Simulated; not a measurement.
**CaGe2Au2 single point**

input.yaml

```yaml
crystal:
  lattice:
    - [-2.32322599, 6.73185098, 5.12652867]
    - [4.57975981, -0.03905332, 0.02185437]
    - [2.24511935, 2.24135517, -5.15698049]
  atoms:
    - { symbol: Ca, position: [0.99231, 0.982498, 0.993443] }
    - { symbol: Ca, position: [0.499461, 0.02261, 0.458752] }
    - { symbol: Au, position: [0.375131, 0.261017, 0.829565] }
    - { symbol: Au, position: [0.856927, 0.322378, 0.31666] }
    - { symbol: Au, position: [0.13139, 0.798817, 0.585233] }
    - { symbol: Au, position: [0.625985, 0.729248, 0.155357] }
    - { symbol: Ge, position: [0.21369, 0.37606, 0.431945] }
    - { symbol: Ge, position: [0.691631, 0.32906, 0.937751] }
    - { symbol: Ge, position: [0.284057, 0.573367, 0.045658] }
    - { symbol: Ge, position: [0.781758, 0.587658, 0.544695] }
kpoints:
  mp_grid: { grid: [3, 4, 4], shift: [0.0, 0.5, 0.5] }
magnetization:
  spin_polarized: false
scf:
  occupations: { method: fermi_dirac }
  lower_state_search: "off"
  max_iter: 200
hamiltonian:
  pseudopotentials: { kind: paw }
  xc: r2scan
basis:
  ecutwfc: 500
  fft_grid_basis: typed
output:
  forces: true
  stress: true
  eigenvalues: true
  populations: true
  elf: true
  write_potential: true
  volumetric_format: npy
  dos:
    e_range: [-12, 8]
    de: 0.05
    projected: { site_lists: { Au: [Au], Ca: [Ca], Ge: [Ge] } }
checkpoint:
  read: saved_state
```

The run starts from an earlier solution of this cell. 

Output (shortened):

```
Pseudopotentials: kind: paw
Pseudopotential: Ca, paw, valence charge 10, recommended cutoff 500 eV (meta_gga), Ca.paw
Pseudopotential: Au, paw, valence charge 19, recommended cutoff 500 eV (meta_gga), Au.paw
Pseudopotential: Ge, paw, valence charge 14, recommended cutoff 500 eV (meta_gga), Ge.paw
Functional definition: r2SCAN
  exchange = r2scan_x(k0 = k0, k1 = k1, a1 = a1)
  correlation = r2scan_c
Crystal: 10 atoms, lattice volume = 212.040 Å³
Basis set: ecut = 500 eV, 5367 PW (Γ), exchange–correlation on 256×144×180 points (64 copies of the dense FFT grid, shifted against one another)
Bands: 92, of which v1, the nominal top of the filled ones, is band 76 counted from 1 (75 counted from 0)
Symmetry: 1 space group operations
Space group: P1 (ITA 1), of the structure as read, at distance tolerance 6.0e-5 Å
k-points: 24 of 48 (time reversal used)
Initial density: read from a saved state, or passed on in memory by an earlier SCF of this step, an earlier step, the calling program or the single point that the run made first
Functional: x = r2scan, c = r2scan; τ floored in thin density (d = 2e-4 eV/Å³)
SCF iter   1: F=-73511.9315 eV  Δρ=1.44e-3  dr2=2.05e-3  dr2_τ=1.10e-3
SCF iter   2: F=-73511.9327 eV  Δρ=7.71e-4  dr2=6.95e-4  dr2_τ=1.98e-4
SCF iter   3: F=-73511.9330 eV  Δρ=1.23e-4  dr2=8.97e-5  dr2_τ=4.93e-6
SCF iter   4: F=-73511.9328 eV  Δρ=6.79e-5  dr2=1.16e-5  dr2_τ=1.01e-6
SCF iter   5: F=-73511.9328 eV  Δρ=2.59e-5  dr2=2.17e-6  dr2_τ=4.35e-8
SCF iter   6: F=-73511.9328 eV  Δρ=1.34e-5  dr2=5.17e-7  dr2_τ=2.82e-8
SCF iter   7: F=-73511.9328 eV  Δρ=3.86e-6  dr2=4.40e-8  dr2_τ=5.14e-9
Free energy (F): -73511.9328 eV
Harris-Foulkes:  -73511.9328 eV  (|F-HF|=1.77e-8)
Internal energy: -73511.8211 eV  (E = F + TS)
E sigma→0 (E₀):  -73511.8770 eV
Entropy (-TS):   -0.1117 eV (-11.171 meV/atom)
Fermi energy:    12.5931 eV
--- Per-component energies (eV) ---
  E_band       = -2180.0371
  E_kinetic    = 3422.1735
  E_local      = -21173.2033  (includes V_loc(G=0)·N_el)
  E_nonlocal   = 2099.3391
  E_hartree    = 9080.0056
  E_xc         = -1426.0779
  E_vxc        = -1895.9837  (∫ρ·V_xc dr)
  E_paw        = -48783.2899  (= ΣΔE_a)
  E_vpaw       = -2917.8612  (= ΣTr[D̂ρ^β])
  E_aug_tail   = 0.0030  (compensation charges beyond the density's cutoff)
  E_vtau       = 125.4790  (kinetic-family band-sum trace: ∫τ·v_τ [+ j·A + Jᵃ·Aᵃ] dr)
  E_ewald      = -16725.2815
  E_core_change = -5.4897  (= ΣΔE_core)
  E_smearing   = -0.1117  (= −TS)
--- Forces (eV/Å), atoms counted from 1 ---
  atom   1  Ca     0.0175    -0.0297     0.3150
  atom   2  Ca    -0.3752    -0.1059    -0.3838
  atom   3  Au    -0.0356     1.7752    -1.1211
  atom   4  Au    -0.8725     2.8107    -0.3942
  atom   5  Au    -0.8812    -0.5906    -0.6235
  atom   6  Au     0.2428    -2.8662     0.9282
  atom   7  Ge     0.8663    -2.1450     0.6137
  atom   8  Ge    -0.1562    -2.2099     1.5706
  atom   9  Ge     0.2667     0.4383     0.7985
  atom  10  Ge     0.9274     2.9233    -1.7036
--- Stress (GPa, compression-positive) ---
       -0.0917       0.2077      -0.3727
        0.2077       5.2659      -5.2667
       -0.3727      -5.2667       2.8754
  P = ⅓ Tr σ = 2.6832 GPa (26.832 kbar)
--- Löwdin populations: 10 sites ---
  site symbol       q [e]
     0     Ca      8.4057
     1     Ca      8.3896
     2     Au     18.5463
     3     Au     18.5764
     4     Au     18.5976
     5     Au     18.5465
     6     Ge     14.8403
     7     Ge     14.8926
     8     Ge     14.9302
     9     Ge     14.9149
  spilling = 0.0089 (of n_electrons = 152.0000)
```

Origin: a known structure type with other elements, at an estimated volume, so it need not be a known compound. Caveats: the k mesh is coarse if the cell is a metal; atoms or cell far from equilibrium.

Run time: the run behind this (10 atoms in its input) took 2.2 min (wall time) on one thread (processor not recorded). The program was a development build.
